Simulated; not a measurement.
# TlI (CsCl-type structure)

Method: r²SCAN, scalar-relativistic; no spin polarisation; PAW, 500 eV, Γ-centred 6×6×6 mesh, 0.05 eV Gaussian smearing; PAW files: the program's generated set soft_2.

```
CELL_PARAMETERS angstrom
4.24496 0.00000 0.00000
0.00000 4.24496 0.00000
0.00000 0.00000 4.24496
ATOMIC_POSITIONS crystal
Tl 0.00000 0.00000 0.00000
I 0.50000 0.50000 0.50000
```

The start was a prototype's sites filled with these elements; the Crystallography Open Database holds the compound in this structure.

Cell and atoms are those of this level's equilibrium.

Elastic constants come from the stress of slightly strained cells with relaxed atoms, in GPa, Voigt order xx, yy, zz, yz, xz, xy in the Cartesian frame of the vectors above.

(1) Give the elastic tensor.

Answer:

(1) 
```
37.0 11.6 11.6  0.0  0.0  0.0
11.6 37.0 11.6  0.0  0.0  0.0
11.6 11.6 37.0  0.0  0.0  0.0
 0.0  0.0  0.0  6.5  0.0  0.0
 0.0  0.0  0.0  0.0  6.5  0.0
 0.0  0.0  0.0  0.0  0.0  6.5
```

Problem. Is the crystal mechanically stable, and what are its polycrystalline moduli?

Solution. Stable against homogeneous strain: the smallest eigenvalue of the tensor is 6.5 GPa. Hill averages: K = 20 GPa, G = 8.6 GPa, E = 22 GPa, ν = 0.31.

For a cubic crystal three numbers say it all: C11 = 37.0, C12 = 11.6, C44 = 6.5 GPa. K = (C11 + 2C12)/3 = 20.1 GPa. The two shear moduli are C44 and C′ = (C11 − C12)/2 = 12.7 GPa, so Zener's ratio C44/C′ is 0.52: the crystal is stiffest along ⟨100⟩ and softest along ⟨111⟩. The Cauchy pressure C12 − C44 is 5.1 GPa; pair forces would make it zero if every atom sat on a centre of inversion, as here.

The equation of state, an independent route, gives B0 = 20 GPa, against 20 GPa here.

Cost: 26 s on 2 threads of Arm Neoverse V1 (shared host), peak memory 0.55 GiB.

For elements this heavy, spin–orbit coupling would shift levels and gaps; it isn't included here.
